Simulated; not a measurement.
Eigenvalues along a path: LaP (CsCl type)

```
La P
1.0
     3.64108    0.00000    0.00000
     0.00000    3.64108    0.00000
     0.00000    0.00000    3.64108
La P
1 1
Cartesian
  0.0000 0.0000 0.0000
  1.8205 1.8205 1.8205
```

The cell comes from a relaxation on PAW files under the same functional, begun from a prototype that needn't be the stable phase.

Level of theory: DFT with PBE, scalar-relativistic, in the program; a Γ-centred 11×11×11 k mesh, Fermi–Dirac smearing of 0.08 eV, no spin polarisation. LAPW: all electrons, basis error target 1 meV/atom.

Spin–orbit coupling is left out, which matters for the heavy atoms.

Path points, in fractions of the reciprocal vectors: Γ (0.000, 0.000, 0.000), X (0.000, 0.500, 0.000), M (0.500, 0.500, 0.000), R (0.500, 0.500, 0.500). The distance column jumps between branches of the path. Levels in eV from the Fermi level; bands 14 to 22, counted from the lowest band of the run. The gap is zero, the pressure 0.02 GPa.

```
# k(1/Å) point b14 b15 b16 b17 b18 b19 b20 b21 b22
0.000 Γ -15.84 -15.84 -15.84 -10.09 -0.77 -0.77 0.17 0.17 0.17
0.123 - -15.91 -15.84 -15.84 -10.02 -0.91 -0.73 0.12 0.12 0.21
0.247 - -16.10 -15.82 -15.82 -9.81 -1.39 -0.63 -0.03 -0.03 0.50
0.370 - -16.35 -15.80 -15.80 -9.51 -2.08 -0.45 -0.25 -0.25 1.03
0.493 - -16.61 -15.77 -15.77 -9.16 -2.81 -0.49 -0.49 -0.23 1.57
0.616 - -16.82 -15.75 -15.75 -8.82 -3.45 -0.70 -0.70 0.01 1.84
0.740 - -16.97 -15.73 -15.73 -8.56 -3.90 -0.84 -0.84 0.22 1.69
0.863 X -17.02 -15.72 -15.72 -8.45 -4.06 -0.89 -0.89 0.31 1.62
0.986 - -17.00 -15.78 -15.72 -8.48 -3.97 -1.00 -0.85 0.39 1.73
1.109 - -16.96 -15.93 -15.70 -8.57 -3.70 -1.24 -0.73 0.59 1.96
1.233 - -16.90 -16.13 -15.68 -8.70 -3.31 -1.47 -0.54 0.83 2.04
1.356 - -16.84 -16.35 -15.66 -8.86 -2.85 -1.64 -0.30 0.88 2.01
1.479 - -16.77 -16.54 -15.64 -9.00 -2.37 -1.74 -0.04 0.64 2.09
1.602 - -16.73 -16.67 -15.63 -9.10 -1.96 -1.77 0.19 0.30 2.18
1.726 M -16.71 -16.71 -15.62 -9.14 -1.78 -1.78 0.13 0.28 2.21
1.900 - -16.69 -16.67 -15.63 -9.07 -2.11 -1.74 0.12 0.42 2.17
2.074 - -16.63 -16.56 -15.66 -8.94 -2.61 -1.64 -0.17 0.85 2.02
2.249 - -16.51 -16.40 -15.70 -8.93 -2.75 -1.49 -0.33 0.96 1.88
2.423 - -16.33 -16.20 -15.75 -9.17 -2.34 -1.30 -0.31 0.55 1.50
2.597 - -16.11 -16.02 -15.80 -9.58 -1.53 -1.10 -0.14 0.06 0.94
2.772 - -15.92 -15.89 -15.83 -9.95 -0.89 -0.85 -0.07 0.07 0.42
2.946 Γ -15.84 -15.84 -15.84 -10.09 -0.77 -0.77 0.17 0.17 0.17
3.159 - -15.93 -15.89 -15.89 -9.88 -0.88 -0.88 -0.43 0.37 0.37
3.373 - -16.11 -16.00 -16.00 -9.39 -1.30 -1.19 -1.19 0.83 0.83
3.586 - -16.29 -16.15 -16.15 -8.97 -1.79 -1.79 -1.56 1.38 1.38
3.800 - -16.41 -16.30 -16.30 -8.76 -2.57 -2.57 -1.39 1.90 1.91
4.013 - -16.48 -16.42 -16.42 -8.57 -3.27 -3.27 -2.09 2.10 2.18
4.227 - -16.51 -16.50 -16.50 -8.27 -3.75 -3.75 -3.34 2.27 2.27
4.440 R -16.52 -16.52 -16.52 -8.07 -3.92 -3.92 -3.92 2.29 2.29
4.615 - -16.54 -16.50 -16.49 -8.21 -3.83 -3.77 -3.54 2.27 2.28
4.789 - -16.60 -16.42 -16.38 -8.48 -3.56 -3.38 -2.56 2.18 2.20
4.963 - -16.69 -16.28 -16.23 -8.68 -3.11 -2.97 -1.35 1.82 2.00
5.138 - -16.81 -16.11 -16.05 -8.72 -2.96 -2.52 -0.40 1.51 1.63
5.312 - -16.91 -15.92 -15.89 -8.63 -3.41 -1.84 -0.34 0.90 1.92
5.486 - -16.99 -15.78 -15.77 -8.51 -3.88 -1.19 -0.71 0.47 1.82
5.661 X -17.02 -15.72 -15.72 -8.45 -4.06 -0.89 -0.89 0.31 1.62
6.881 R -16.52 -16.52 -16.52 -8.07 -3.92 -3.92 -3.92 2.29 2.29
7.004 - -16.53 -16.53 -16.48 -8.15 -3.84 -3.84 -3.75 2.28 2.29
7.127 - -16.56 -16.56 -16.37 -8.34 -3.62 -3.62 -3.29 2.23 2.28
7.250 - -16.60 -16.60 -16.19 -8.58 -3.26 -3.26 -2.61 2.03 2.26
7.374 - -16.64 -16.64 -15.99 -8.81 -2.82 -2.82 -1.78 1.47 2.24
7.497 - -16.68 -16.68 -15.80 -8.99 -2.34 -2.34 -0.90 0.78 2.23
7.620 - -16.70 -16.70 -15.67 -9.10 -1.94 -1.94 -0.10 0.30 2.21
7.744 M -16.71 -16.71 -15.62 -9.14 -1.78 -1.78 0.13 0.28 2.21
```

Time and hardware: the run behind this (2 atoms in its input) needed 16 s of wall time on one thread of Arm Neoverse V1, with a peak memory of 0.31 GiB. The command was `dft run input.yaml --threads 1 --pin off --max-ram 2048MiB --backend cpu --events-out ev --progress --plain --runs-dir out`. The host was shared, so the time is rough. The program was a development build.
